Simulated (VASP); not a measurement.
Write the native input for VASP 6.6.1 that does the following.

```
Task                   : single point
Functional             : PBE
Dispersion             : D3(BJ)
Potentials or basis    : VASP PAW PBE potentials, release 64 (Cd, Se)
Cutoff                 : 520 eV
k mesh                 : 6 × 6 × 1
Occupations            : gaussian, width 0.1 eV
Spin                   : no spin polarisation
Dipole correction      : yes
Further INCAR settings : ALGO = Normal; EDIFF = 1e-06; NBANDS = 16
```

The structure of CdSe lies in POSCAR:

```
CdSe
1.0
    4.4802285656      0.0000000000      0.0000000000
   -2.2401142828      3.8799917526      0.0000000000
    0.0000000000      0.0000000000     28.0000000000
Cd Se
1 1
Direct
    0.3333333333      0.6666666667      0.5094285714
    0.6666666667      0.3333333333      0.4905714286
```

The cell was built by a generator and needn't be a form met in nature.

These files were run (other wordings do the same):

INCAR

```
ALGO     = Normal         # electronic algorithm
DIPOL    = 0.5 0.5 0.500
EDIFF    = 1E-6           # SCF threshold, eV
ENCUT    = 520            # plane-wave cutoff, eV
GGA      = PE             # functional
IDIPOL   = 3            
ISIF     = 2              # what is computed and relaxed
ISMEAR   = 0              # smearing method
IVDW     = 12             # dispersion correction
LASPH    = T              # aspherical terms in the spheres
LCHARG   = F              # write CHGCAR
LDIPOL   = T            
LREAL    = F              # projectors in reciprocal space
LWAVE    = F              # write WAVECAR
NBANDS   = 16             # bands
NELM     = 100            # most SCF steps
PREC     = Accurate       # precision mode
SIGMA    = 0.1            # smearing width, eV
```

KPOINTS

```
k-points
0
Gamma
  6 6 1
```

Potentials or basis: VASP PAW PBE potentials, release 64 (Cd, Se).

Run with:

```bash
$ cat potpaw_PBE.64/Cd/POTCAR potpaw_PBE.64/Se/POTCAR > POTCAR
$ mpirun -np 1 vasp_std > vasp.out
```

It gave:

```
Largest force              : 0.250 eV/Å
Band gap on the k mesh     : 1.26 eV, direct
Dispersion energy per atom : -0.131 eV
```

Run time: 64 s on 1 thread of Intel(R) Xeon(R) 6975P-C (Granite Rapids), with other jobs on the host, peak memory 0.56 GiB.
